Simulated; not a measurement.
input.yaml

```yaml
crystal:
  lattice:
    - [-2.0080557293, 2.0080557293, 2.0080557293]
    - [2.0080557293, -2.0080557293, 2.0080557293]
    - [2.0080557293, 2.0080557293, -2.0080557293]
  atoms:
    - { symbol: "Y", position: [0.0, 0.0, 0.0] }
hamiltonian:
  xc: lda
  pseudopotentials:
    kind: paw
    paw:
      "Y": "pseudopotentials/Y.paw"
basis:
  ecutwfc: 420
  fft_grid_basis: typed
kpoints:
  mp_grid: { grid: [13, 13, 13], shift: [0, 0, 0] }
magnetization:
  spin_polarized: false
scf:
  occupations: { method: fermi_dirac, width: 0.1 }
  lower_state_search: "off"
output:
  stress: true
```

and its output:

```
Warning: the record states the generating functional pbe (its physics header spells it `PBE`), which answers neither for hamiltonian.xc's functional nor for the lda family's — results may be inconsistent (PPs are generated against a specific XC)
Engine: dft, x86_64-unknown-linux-gnu
Pseudopotentials: kind: paw
Pseudopotential: Y, paw, valence charge 11, recommended cutoff 420 eV (normal) 
Functional definition: SPW92
  exchange = slater_x
  correlation = pw_c
Crystal: 1 atoms, lattice volume = 32.388 Å³
Basis set: ecut = 420 eV, 627 PW (Γ)
Bands: 10, of which v1, the nominal top of the filled ones, is band 6 counted from 1 (5 counted from 0)
Symmetry: 48 space group operations
Space group: Im-3m (ITA 229), of the structure as read, at distance tolerance 3.2e-5 Å
k-points: 84 of 2197
Non-local potential: Y, projectors of the file, l = 0: 3, l = 1: 2, l = 2: 2, l = 3: 1
PAW form: soft (Blöchl's): semilocal exchange-correlation on the pseudo side does not see the compensation charge
PAW frozen core: Y, regenerated for the run's functional, and the local potential with it (the file was generated under x = pbe(κ = 0.804, μ = 0.2195149727645171), c = pbe(β = 0.06672455060314922))
PAW one-centre angular grid: Y, 590 points (default); XC on 64 Gauss nodes
Initial density: superposition of atomic densities (neutral atoms: chi_scale 0, normalization atom), corrected by the library's trained network
Initial wavefunctions: pseudopotential atomic-orbital guess
Functional: x = slater, c = lda
SCF iter   1: F=—  HF=-3745.442771 eV  |F-HF|=—  |Δ(HF+E_count)|=         —  Δρ=4.77e-3  dr2=2.98e-3  ethr=1.77e-3  ⟨swp⟩=5.1  Hψ=4793  notcnv=0
SCF iter   2: F=—  HF=-3745.442367 eV  |F-HF|=—  |Δ(HF+E_count)|=   4.03e-4  Δρ=2.64e-3  dr2=1.11e-3  ethr=2.71e-5  ⟨swp⟩=1.4  Hψ=1572  notcnv=0
SCF iter   3: F=—  HF=-3745.442303 eV  |F-HF|=—  |Δ(HF+E_count)|=   6.42e-5  Δρ=4.26e-4  dr2=4.29e-5  ethr=1.01e-5  ⟨swp⟩=2.5  Hψ=1309  notcnv=0
SCF iter   4: F=—  HF=-3745.442299 eV  |F-HF|=—  |Δ(HF+E_count)|=   3.95e-6  Δρ=1.35e-4  dr2=5.92e-6  ethr=3.90e-7  ⟨swp⟩=2.5  Hψ=1246  notcnv=0
SCF iter   5: F=—  HF=-3745.442298 eV  |F-HF|=—  |Δ(HF+E_count)|=   1.24e-6  Δρ=3.99e-5  dr2=4.20e-7  ethr=5.38e-8  ⟨swp⟩=2.3  Hψ=1217  notcnv=0
SCF iter   6: F=-3745.442298 eV  HF=-3745.442298 eV  |F-HF|=4.82e-9  |Δ(HF+E_count)|=   1.61e-7  Δρ=5.03e-6  dr2=7.01e-9  ethr=9.09e-10  ⟨swp⟩=4.1  Hψ=2593  notcnv=0
SCF 1 converged in 6 iterations: F = -3745.442298 eV  dr2 = 7.01e-9
SCF converged after 6 iterations
Free energy (F): -3745.442298 eV
Harris-Foulkes:  -3745.442298 eV  (|F-HF|=4.82e-9)
Internal energy: -3745.361058 eV  (E = F + TS)
E sigma→0 (E₀):  -3745.401678 eV
Entropy (-TS):   -0.081240 eV (-81.240 meV/atom)
Fermi energy:    9.364874 eV
--- Per-component energies (eV) ---
  E_band       = -121.979657
  E_kinetic    = 304.880208
  E_local      = -613.112879  (includes V_loc(G=0)·N_el)
  E_nonlocal   = 54.215893
  E_hartree    = 193.188940
  E_xc         = -171.035667
  E_vxc        = -197.661057  (∫ρ·V_xc dr)
  E_paw        = -2724.401310  (= ΣΔE_a)
  E_vpaw       = -56.677774  (= ΣTr[D̂ρ^β])
  E_aug_tail   = 0.000001  (compensation charges beyond the density's cutoff)
  E_ewald      = -789.425831
  E_core_change = 0.329586  (= ΣΔE_core)
  E_smearing   = -0.081240  (= −TS)
  E_closure    = -0.000000  (closes the sum)
  Σ components = -3745.442298   (vs F -3745.442298, Δ=0.00e0)
--- Stress (GPa, compression-positive) ---
       -2.925994       0.000000       0.000000
       -0.000000      -2.925994      -0.000000
       -0.000000       0.000000      -2.925994
  P = ⅓ Tr σ = -2.9260 GPa (-29.260 kbar)
```

Cost: the run behind this needed 0.57 s (wall time) on 2 threads of Intel Xeon 6975P-C (Granite Rapids). The host was shared, and the program was a development build.
